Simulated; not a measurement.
A MoTe2 bilayer, stacking AB, 6 atoms and 92 valence electrons in a cell of about 485 Å³, was run 8 times in a plane-wave code, each time on 4 threads of Arm Neoverse V2 (shared host). The times are single readings and vary with the host's load.

```json
{"run": "relaxation, PBE-D3(BJ)", "k mesh": "6×6×1", "irreducible k": "7", "cutoff (eV)": "420", "plane waves": "9387", "bands": "56", "SCF iterations": "86", "wall time": "49 s", "peak host memory (GiB)": "1.1"}
{"run": "relaxation, r2SCAN+rVV10", "k mesh": "12×12×1", "irreducible k": "19", "cutoff (eV)": "500", "plane waves": "12671", "bands": "56", "SCF iterations": "77", "wall time": "?", "peak host memory (GiB)": "?"}
{"run": "bands, PBE", "k mesh": "12×12×1", "irreducible k": "19", "cutoff (eV)": "420", "plane waves": "9615", "bands": "51", "SCF iterations": "10", "wall time": "26 s", "peak host memory (GiB)": "1.2"}
{"run": "single point, r2SCAN", "k mesh": "12×12×1", "irreducible k": "19", "cutoff (eV)": "500", "plane waves": "12671", "bands": "51", "SCF iterations": "10", "wall time": "?", "peak host memory (GiB)": "?"}
{"run": "single point, HSE06", "k mesh": "6×6×1", "irreducible k": "7", "cutoff (eV)": "420", "plane waves": "9615", "bands": "51", "SCF iterations": "28", "wall time": "?", "peak host memory (GiB)": "?"}
{"run": "single point, PBE0", "k mesh": "6×6×1", "irreducible k": "7", "cutoff (eV)": "420", "plane waves": "9615", "bands": "51", "SCF iterations": "29", "wall time": "8.1 min", "peak host memory (GiB)": "4.5"}
{"run": "single point, LDA", "k mesh": "12×12×1", "irreducible k": "19", "cutoff (eV)": "420", "plane waves": "9615", "bands": "51", "SCF iterations": "12", "wall time": "19 s", "peak host memory (GiB)": "0.99"}
{"run": "relaxation, PBE-D4", "k mesh": "12×12×1", "irreducible k": "19", "cutoff (eV)": "420", "plane waves": "9387", "bands": "56", "SCF iterations": "49", "wall time": "?", "peak host memory (GiB)": "?"}
```

Problem. Estimate the missing times and memories.

Solution.
```json
{"run": "single point, r2SCAN", "wall time": "36 s", "peak host memory (GiB)": "1.9"}
{"run": "single point, HSE06", "wall time": "8.1 min", "peak host memory (GiB)": "4.5"}
{"run": "relaxation, r2SCAN+rVV10", "wall time": "4.8 min", "peak host memory (GiB)": "2.3"}
{"run": "relaxation, PBE-D4", "wall time": "64 s", "peak host memory (GiB)": "1.1"}
```
